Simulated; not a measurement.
# Rb3Sb: the cost of one run

Method: DFT PBEsol, scalar-relativistic, plane waves, PAW.

## Step 1: The structure to begin with

Symmetry: Fm-3m, No. 225, cubic system. Conventional cell: a = 8.863 Å, b = 8.863 Å, c = 8.863 Å, α = 90.00°, β = 90.00°, γ = 90.00°. Around Rb (site symmetry m-3m) lie 8 Rb at 3.84 Å. Rb (site symmetry -43m) has 4 Rb at 3.84 Å and 4 Sb at 3.84 Å as nearest neighbours. Around Sb (site symmetry m-3m) lie 8 Rb at 3.84 Å.

Coordinates:

```
CELL_PARAMETERS angstrom
0.00000 4.43159 4.43159
4.43159 0.00000 4.43159
4.43159 4.43159 0.00000
ATOMIC_POSITIONS crystal
Rb 0.00000 0.00000 0.00000
Rb 0.75000 0.75000 0.75000
Rb 0.25000 0.25000 0.25000
Sb 0.50000 0.50000 0.50000
```

The structure comes from the Materials Project (structure only).

(A quick probe on a coarse mesh, which set the mesh and smearing, is not shown.)

## Step 3: Relaxing cell and atoms

input.yaml

```yaml
crystal:
  lattice:
    - [0.0, 4.4315862901, 4.4315862901]
    - [4.4315862901, 0.0, 4.4315862901]
    - [4.4315862901, 4.4315862901, 0.0]
  atoms:
    - { symbol: Rb, position: [0.0, 0.0, 0.0] }
    - { symbol: Rb, position: [0.75, 0.75, 0.75] }
    - { symbol: Rb, position: [0.25, 0.25, 0.25] }
    - { symbol: Sb, position: [0.5, 0.5, 0.5] }
basis:
  ecutwfc: 420
kpoints:
  mp_grid: { grid: [8, 8, 8] }
hamiltonian:
  xc: pbesol
scf:
  occupations: { method: gaussian, width: 0.02 }
output:
  forces: true
  stress: true
  eigenvalues: true
  write_density: true
  write_potential: true
  elf: true
  volumetric_format: npy
relax:
  adjacent_minimum: "off"
  f_tol: 0.005
  max_steps: 80
  cell: { stress_tol: 0.05 }
```

The run is started by

```sh
> dft run input.yaml --threads 2 --pin off --max-ram 5120MiB --backend cpu --events-out ev --progress --plain --runs-dir out
```

**Question.** How long does this run take on 2 threads of Arm Neoverse V1, shared host, and how much memory does it need?

About 15 s, with a peak of 0.49 GiB.
